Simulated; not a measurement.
The calculation used DFT PBE, scalar-relativistic, plane waves, PAW. All cells share a 420 eV cutoff and Γ-centred k meshes spaced at most about 0.3 Å⁻¹ (about 0.25 or finer for metals, 2π included). Collinear spin in cells that started with moments and kept them past the coarse steps, no spin elsewhere.

All energies are static (0 K, no zero-point motion).

Two relaxed structures of Ti4NO3:

A. (site moments under 0.1 μB)

```
CELL_PARAMETERS angstrom
4.27176 0.00000 0.00000
0.00000 4.27176 0.00000
0.00000 0.00000 4.27176
ATOMIC_POSITIONS crystal
Ti 0.00000 0.00000 0.00000
Ti 0.50000 0.00000 0.50000
Ti 0.00000 0.50000 0.50000
Ti 0.50000 0.50000 0.00000
N 0.50000 0.50000 0.50000
O 0.00000 0.50000 0.00000
O 0.50000 0.00000 0.00000
O 0.00000 0.00000 0.50000
```

B. (site moments under 0.1 μB)

```
CELL_PARAMETERS angstrom
3.02021 0.00000 0.00000
0.00000 3.02021 0.00000
0.00000 0.00000 8.56944
ATOMIC_POSITIONS crystal
Ti 0.00000 0.00000 0.75985
Ti 0.50000 0.50000 0.00000
Ti 0.00000 0.00000 0.24015
Ti 0.50000 0.50000 0.50000
N 0.00000 0.00000 0.00000
O 0.50000 0.50000 0.25066
O 0.00000 0.00000 0.50000
O 0.50000 0.50000 0.74934
```

Question: Which placement of the atoms is lower in energy, and by how much?

Answer: They are level within the accuracy (4 meV/atom apart, with B the lower in these runs). The two share one framework of sites and differ in which element sits where. A has N and O ordered on rock salt sites, space group Pm-3m (No. 221), 9.7 Å³/atom and no gap on its mesh; B has N and O ordered on rock salt sites, space group P4/mmm (No. 123), 9.8 Å³/atom and no gap. Counting N or O atoms around Ti (for each partner element, those within 1.25 times its shortest distance or 1.15 times the sum of covalent radii, where it is the nearest in units of that sum or under 1.3), A and B both have Ti 6. Both come from invented guesses. A third cell relaxed alike, in P-6m2, lies 47 meV/atom below the lower of the two.

For metals, differences of a few meV/atom aren't resolved. Cells relaxed within their symmetry can be saddle points.

Time and hardware: 3 of the runs behind this (PBE cell relaxation; inputs of 8 atoms) took 80 s to 6.3 min of wall time each, on one thread of Intel Xeon 6975P-C (Granite Rapids). Launch command: `dft run input.yaml --threads 1 --pin off --max-ram 2560MiB --backend cpu --events-out ev --progress --plain --runs-dir out`. The hosts were shared with other jobs. The program was a development build.
